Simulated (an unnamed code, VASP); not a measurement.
## TbO2: VASP beside the unnamed code

One calculation is typed for both programs; each brings its own data sets and cutoff. How far apart do they land? Other levels of theory on this material are compared in a session of their own.

Program: the unnamed code. Level of theory: plane waves, with VASP 6.6.1 beside it; band structure at BLYP. Results are calculated unless marked as measured.

In doubt: a part-filled 4f shell, where there is one, can sit in one of many states, so energies may not be the lowest and differences between runs may mislead; derivatives with an open 4f shell can jump between states, which bears on forces and vibrations.

### 1. Starting point

It takes space group Fm-3m (No. 225, cubic). The conventional cell has a = 5.220 Å, b = 5.220 Å, c = 5.220 Å, α = 90.00°, β = 90.00°, γ = 90.00°. Nearest to Tb lie 8 O at 2.26 Å. Nearest to O lie 4 Tb at 2.26 Å. Farther neighbours and most contacts between anions are not listed.

### 2. The unnamed code: band structure, BLYP

The unnamed code runs on its default PAW (the set named soft_2) files.

With cell and atoms fixed, the geometry can't cause a difference; cores, projectors, grids and the points listed under the comparison can.

input.yaml

```yaml
crystal:
  lattice:
    - [0.0, 2.61, 2.61]
    - [2.61, 0.0, 2.61]
    - [2.61, 2.61, 0.0]
  atoms:
    - { symbol: Tb, position: [0.0, 0.0, 0.0], spin: 6.0 }
    - { symbol: O, position: [0.25, 0.25, 0.25] }
    - { symbol: O, position: [0.75, 0.75, 0.75] }
hamiltonian:
  xc: blyp
  pseudopotentials: { kind: paw }
magnetization:
  spin_polarized: true
kpoints:
  mp_grid: { grid: [5, 5, 5] }
  band_path:
    path:
      - [0.0, 0.0, 0.0]
      - [0.16667, 0.0, 0.16667]
      - [0.33333, 0.0, 0.33333]
      - [0.5, 0.0, 0.5]
      - [0.5, 0.08333, 0.58333]
      - [0.5, 0.18333, 0.68333]
      - [0.5, 0.25, 0.75]
      - [0.45, 0.3, 0.75]
      - [0.40833, 0.34167, 0.75]
      - [0.35, 0.35, 0.7]
      - [0.225, 0.225, 0.45]
      - [0.075, 0.075, 0.15]
      - [0.03333, 0.03333, 0.03333]
      - [0.23333, 0.23333, 0.23333]
      - [0.4, 0.4, 0.4]
      - [0.51667, 0.46667, 0.51667]
      - [0.55833, 0.38333, 0.55833]
      - [0.60833, 0.28333, 0.60833]
      - [0.60833, 0.25, 0.64167]
      - [0.55833, 0.25, 0.69167]
      - [0.51667, 0.25, 0.73333]
      - [0.5, 0.3, 0.7]
      - [0.5, 0.38333, 0.61667]
      - [0.5, 0.48333, 0.51667]
      - [0.475, 0.475, 0.55]
      - [0.425, 0.425, 0.65]
      - [0.38333, 0.38333, 0.73333]
      - [0.59167, 0.18333, 0.59167]
      - [0.55, 0.1, 0.55]
      - [0.5, 0.0, 0.5]
    npoints: 1
scf:
  occupations: { method: gaussian, width: 0.02 }
  n_extra_bands: 12
output:
  forces: true
  stress: true
  eigenvalues: true
```

Run with:

```console
$ dft run input.yaml --threads 2 --pin off --max-ram 4608MiB --backend cpu --events-out ev --progress --plain --runs-dir out
```

Numbers of over 12 decimals in the logs are rounded to 6 here.

The program printed:

```text
Warning: where this run starts from atoms, the 4f shell of Tb (site 0, from 0) starts with a moment of 5.55 μB, by Hund's first rule and in the place of the 6.00 μB that the deck gives it, the electrons of either spin spread evenly over its orbitals. The first iterations hold it so, then one of them chooses the order of the orbitals in the run's own bands; that SCF has its whole band count from the start. To start from spheres of the given moment, with no order chosen, type scf.initial_density.shell_occupations: []
scf.n_extra_bands = 12 over 16 filled bands (N_el = 31.0): the run solves 28 bands
Engine: dft, aarch64-unknown-linux-gnu
Pseudopotentials: kind: paw
Pseudopotential: Tb, paw, valence charge 19, recommended cutoff 420 eV (normal), Tb.paw
Pseudopotential: O, paw, valence charge 6, recommended cutoff 420 eV (normal), O.paw
Functional definition: BLYP
  parameter beta = 0.0042
  parameter a = 0.04918
  parameter b = 0.132
  parameter c = 0.2533
  parameter d = 0.349
  exchange = b88_x(beta = beta)
  correlation = lyp_c(a = a, b = b, c = c, d = d)
Crystal: 3 atoms, lattice volume = 35.559 Å³
Basis set: ecut = 420 eV, 725 PW (Γ), exchange–correlation on 50×50×50 points (8 copies of the dense FFT grid, shifted against one another)
Bands: 28, of which v1, the nominal top of the filled ones, is band 16 counted from 1 (15 counted from 0)
Symmetry: 48 space group operations
Space group: Fm-3m (ITA 225), of the structure as read, at distance tolerance 3.3e-5 Å
Magnetic group: BNS 225.116 (UNI 1618), of the structure as read, at distance tolerance 3.3e-5 Å
k-points: 10 of 125
Non-local potential: Tb, projectors of the file, l = 0: 3, l = 1: 2, l = 2: 2, l = 3: 3
Non-local potential: O, projectors of the file, l = 0: 2, l = 1: 2, l = 2: 1
PAW form: soft (Blöchl's): semilocal exchange-correlation on the pseudo side does not see the compensation charge
PAW frozen core: Tb, regenerated for the run's functional, and the local potential with it (the file was generated under x = pbe(κ = 0.804, μ = 0.219515), c = pbe(β = 0.066725))
PAW frozen core: O, regenerated for the run's functional, and the local potential with it (the file was generated under x = pbe(κ = 0.804, μ = 0.219515), c = pbe(β = 0.066725))
PAW one-centre angular grid: Tb, 590 points (default); XC on 64 Gauss nodes
PAW one-centre angular grid: O, 110 points (default); XC on 64 Gauss nodes
Initial density: superposition of atomic densities (chi_scale 0.1, normalization cell)
Initial wavefunctions: pseudopotential atomic-orbital guess
Functional: x = b88, c = lyp
SCF iter   1: F=—  HF=-11118.064747 eV  |F-HF|=—  |Δ(HF+E_count)|=         —  Δρ=1.46e-1 (↑1.17e-1 ↓1.46e-1)  dr2=1.63e1  dr2_m=1.97e0  M=6.974 μB ∫|m|=6.974 μB  β_m=0.30  ethr=3.10e-3  ⟨swp⟩=5.9  Hψ=2259  notcnv=0  defer=2
preconditioner: auto → none  [insulator: Δε(μ)=3.188 eV  Ē_g=18.223 eV  σ=0.020 eV  W_gap=1.00  n_scr=14 (ndim 8)  ℏωp=33.5 eV  f_vac=0.000  D(μ)=0.00/eV (n_scr^D=0)  ε∞_Penn≈4.4]
SCF iter   2: F=—  HF=-11108.560895 eV  |F-HF|=—  |Δ(HF+E_count)|=    9.50e0  Δρ=4.84e-2 (↑4.32e-2 ↓4.84e-2)  dr2=3.08e-1  dr2_m=5.51e-1  M=6.714 μB ∫|m|=6.714 μB  β_m=0.32  ethr=3.10e-3  ⟨swp⟩=4.5  Hψ=1468  notcnv=0  defer=120
SCF iter   3: F=—  HF=-11109.035376 eV  |F-HF|=—  |Δ(HF+E_count)|=   4.74e-1  Δρ=4.49e-2 (↑2.78e-2 ↓4.49e-2)  dr2=2.51e-1  dr2_m=3.65e-1  M=6.809 μB ∫|m|=6.809 μB  β_m=0.60  ethr=9.93e-4  ⟨swp⟩=3.0  Hψ=1044  notcnv=0  defer=120
SCF iter   4: F=—  HF=-11108.269488 eV  |F-HF|=—  |Δ(HF+E_count)|=         —  Δρ=1.20e-2 (↑1.20e-2 ↓5.20e-3)  dr2=1.79e-2  dr2_m=2.05e-2  M=6.982 μB ∫|m|=6.982 μB  β_m=0.60  ethr=8.08e-4  ⟨swp⟩=3.0  Hψ=1192  notcnv=0  defer=120
Mixer restart at iter 4: flushing history
SCF iter   5: F=—  HF=-11108.430042 eV  |F-HF|=—  |Δ(HF+E_count)|=   1.61e-1  Δρ=1.18e-2 (↑1.63e-3 ↓1.18e-2)  dr2=3.61e-2  dr2_m=1.14e-2  M=7.000 μB ∫|m|=7.000 μB  β_m=0.59  ethr=5.76e-5  ⟨swp⟩=3.7  Hψ=1298  notcnv=0  defer=123
SCF iter   6: F=—  HF=-11108.270299 eV  |F-HF|=—  |Δ(HF+E_count)|=   1.60e-1  Δρ=5.06e-3 (↑4.10e-3 ↓5.06e-3)  dr2=2.60e-3  dr2_m=6.03e-3  M=7.000 μB ∫|m|=7.000 μB  β_m=0.30  ethr=5.76e-5  ⟨swp⟩=3.2  Hψ=1170  notcnv=0  defer=120
SCF iter   7: F=—  HF=-11108.261686 eV  |F-HF|=—  |Δ(HF+E_count)|=         —  Δρ=3.68e-3 (↑2.57e-3 ↓3.68e-3)  dr2=4.74e-4  dr2_m=3.02e-3  M=7.000 μB ∫|m|=7.000 μB  β_m=0.79  ethr=8.38e-6  ⟨swp⟩=2.6  Hψ=1108  notcnv=0  defer=120
Mixer restart at iter 7: flushing history
iteration 7: the lowest order of the open f orbitals that was found in this iteration's bands is taken; no other order was found there
SCF iter   8: F=—  HF=-11108.267018 eV  |F-HF|=—  |Δ(HF+E_count)|=         —  Δρ=3.34e-2 (↑5.49e-4 ↓3.34e-2)  dr2=3.55e-1  dr2_m=9.37e-2  M=7.000 μB ∫|m|=7.000 μB  β_m=0.79  ethr=1.53e-6  ⟨swp⟩=2.0  Hψ=991  notcnv=0  defer=120
[...]
Mixer restart at iter 9: flushing history
SCF iter  10: F=—  HF=-11108.744785 eV  |F-HF|=—  |Δ(HF+E_count)|=   3.65e-1  Δρ=4.41e-2 (↑3.21e-2 ↓4.41e-2)  dr2=1.86e0  dr2_m=1.48e-2  M=7.000 μB ∫|m|=7.000 μB  β_m=0.53  ethr=1.53e-6  ⟨swp⟩=5.2  Hψ=2273  notcnv=0  defer=110
SCF iter  11: F=—  HF=-11108.293300 eV  |F-HF|=—  |Δ(HF+E_count)|=   4.51e-1  Δρ=1.23e-2 (↑9.57e-3 ↓1.23e-2)  dr2=1.55e-1  dr2_m=7.87e-4  M=7.000 μB ∫|m|=7.001 μB  β_m=0.78  ethr=1.53e-6  ⟨swp⟩=5.0  Hψ=2058  notcnv=0  defer=120
SCF iter  12: F=—  HF=-11108.247954 eV  |F-HF|=—  |Δ(HF+E_count)|=   4.53e-2  Δρ=1.71e-3 (↑1.71e-3 ↓4.95e-4)  dr2=9.62e-4  dr2_m=2.31e-4  M=7.000 μB ∫|m|=7.001 μB  β_m=0.84  ethr=1.53e-6  ⟨swp⟩=4.1  Hψ=1622  notcnv=0  defer=120
SCF iter  13: F=—  HF=-11108.248413 eV  |F-HF|=—  |Δ(HF+E_count)|=   4.59e-4  Δρ=6.02e-4 (↑6.02e-4 ↓5.84e-4)  dr2=4.42e-5  dr2_m=9.19e-5  M=7.000 μB ∫|m|=7.001 μB  β_m=0.92  ethr=1.53e-6  ⟨swp⟩=2.2  Hψ=979  notcnv=0  defer=120
SCF iter  14: F=—  HF=-11108.248478 eV  |F-HF|=—  |Δ(HF+E_count)|=   6.48e-5  Δρ=3.13e-4 (↑3.13e-4 ↓2.97e-4)  dr2=7.26e-5  dr2_m=5.38e-6  M=7.000 μB ∫|m|=7.001 μB  β_m=0.78  ethr=1.42e-7  ⟨swp⟩=2.1  Hψ=980  notcnv=0  defer=120
SCF iter  15: F=—  HF=-11108.248205 eV  |F-HF|=—  |Δ(HF+E_count)|=   2.74e-4  Δρ=1.28e-4 (↑2.64e-5 ↓1.28e-4)  dr2=4.15e-6  dr2_m=1.84e-6  M=7.000 μB ∫|m|=7.001 μB  β_m=0.73  ethr=1.42e-7  ⟨swp⟩=2.0  Hψ=940  notcnv=0  defer=120
SCF iter  16: F=—  HF=-11108.248215 eV  |F-HF|=—  |Δ(HF+E_count)|=   1.01e-5  Δρ=1.59e-5 (↑4.66e-6 ↓1.59e-5)  dr2=6.07e-8  dr2_m=2.04e-8  M=7.000 μB ∫|m|=7.001 μB  β_m=0.86  ethr=1.34e-8  ⟨swp⟩=2.0  Hψ=874  notcnv=0  defer=120
SCF iter  17: F=—  HF=-11108.248215 eV  |F-HF|=—  |Δ(HF+E_count)|=   1.85e-7  Δρ=3.45e-6 (↑9.78e-7 ↓3.45e-6)  dr2=2.99e-9  dr2_m=1.16e-9  M=7.000 μB ∫|m|=7.001 μB  β_m=0.93  ethr=1.96e-10  ⟨swp⟩=2.0  Hψ=870  notcnv=0  defer=120
SCF iter  18: F=-11108.248215 eV  HF=-11108.248215 eV  |F-HF|=9.39e-9  |Δ(HF+E_count)|=   1.14e-8  Δρ=5.21e-6 (↑1.27e-7 ↓5.21e-6)  dr2=9.01e-9  dr2_m=2.13e-9  M=7.000 μB ∫|m|=7.001 μB  ethr=9.65e-12  ⟨swp⟩=8.2  Hψ=2843  notcnv=0
SCF 1 converged in 18 iterations: F = -11108.248215 eV  dr2 = 9.01e-9
  greatest PAW one-centre occupation: 0.997 electrons in one spin orbital (limit 2), on the Tb atom at site 0 (counted from 0), in its partial waves of l = 0
NSCF: frozen V_eff on 30 k-points
SCF converged after 18 iterations
Magnetization: 7.0000 μB (19.0000 up, 12.0000 down)
Absolute magnetization: 7.0006 μB (∫|ρ↑−ρ↓|, with the PAW one-centre terms)
Spin contamination: 0.0047 ħ² per cell (⟨S²⟩ above its minimum at these occupations)
Per-site moments (μB) at R_I (Å): [(6.240870, 0.932385), (0.327848, 0.932385), (0.327848, 0.932385)]
Free energy (F): -11108.248215 eV
Harris-Foulkes:  -11108.248215 eV  (|F-HF|=9.39e-9)
Internal energy: -11108.248215 eV  (E = F + TS)
E sigma→0 (E₀):  -11108.248215 eV
Fermi energy:    13.219709 eV
--- Per-component energies (eV) ---
  E_band       = 71.753796
  E_kinetic    = 723.739595
  E_local      = -2989.736524  (includes V_loc(G=0)·N_el)
  E_nonlocal   = 726.327044
  E_hartree    = 1169.540970
  E_xc         = -342.192984
  E_vxc        = -399.483443  (∫ρ·V_xc dr)
  E_paw        = -7045.262917  (= ΣΔE_a)
  E_vpaw       = -328.175490  (= ΣTr[D̂ρ^β])
  E_aug_tail   = 0.004994  (compensation charges beyond the density's cutoff)
  E_ewald      = -3350.798673
  E_core_change = 0.130280  (= ΣΔE_core)
  E_smearing   = -0.000000  (= −TS)
  E_closure    = 0.000000  (closes the sum)
  Σ components = -11108.248215   (vs F -11108.248215, Δ=0.00e0)
--- Forces (eV/Å), atoms counted from 1 ---
  atom   1  Tb    -0.00000000     0.00000000     0.00000000
  atom   2  O     -0.00000000     0.00000000     0.00000000
  atom   3  O     -0.00000000    -0.00000000     0.00000000
  max |Σ_I F_I| component: 1.85e-17 eV/Å
--- Stress (GPa, compression-positive) ---
       18.802352       0.000000      -0.000000
        0.000000      18.802352       0.000000
       -0.000000       0.000000      18.802352
  P = ⅓ Tr σ = 18.8024 GPa (188.024 kbar)
--- Band table (eV; the first three rows and the last of 20) ---
  k-point 0 ↑: bands = [... 12 lower, 8.6476, 8.6476, 8.6476, 8.9524, 12.7280, 12.7280, 12.7280, 18.5690, ... 8 higher]
  k-point 1 ↑: bands = [... 12 lower, 8.6485, 8.9893, 8.9893, 9.7689, 11.9996, 12.3161, 12.3161, 19.0084, ... 8 higher]
  k-point 2 ↑: bands = [... 12 lower, 8.6499, 9.3570, 9.3570, 10.9685, 11.1332, 11.9743, 11.9743, 19.2868, ... 8 higher]
  k-point 9 ↓: bands = [... 12 lower, 13.4790, 13.5721, 13.6118, 13.8488, 13.8730, 13.9238, 14.5018, 19.4853, ... 8 higher]
```

Elapsed: 6.9 s, on 2 threads of Arm Neoverse N1, shared host; peak memory 0.29 GiB.

In the SCF lines HF is the Harris–Foulkes energy and dr2 the Hartree energy of the density residual, in eV; the loop may stop once dr2 is under the threshold and the program's other checks hold. Hψ counts applications of the Hamiltonian.

(Continued in part 2 of 2.)

[Lines on the potential files, build, host, timing and source positions are cut from VASP's logs without a mark.]

[Logs are printed without paths, hosts, clocks, repeated set-up lines and the standing remarks that a program may print on its own settings, such as how far it seeks lower states.]

[Hosts, paths, dates, database ids (printed as entryN), source tags and the programs' standing remarks are cut or masked in the printed files.]
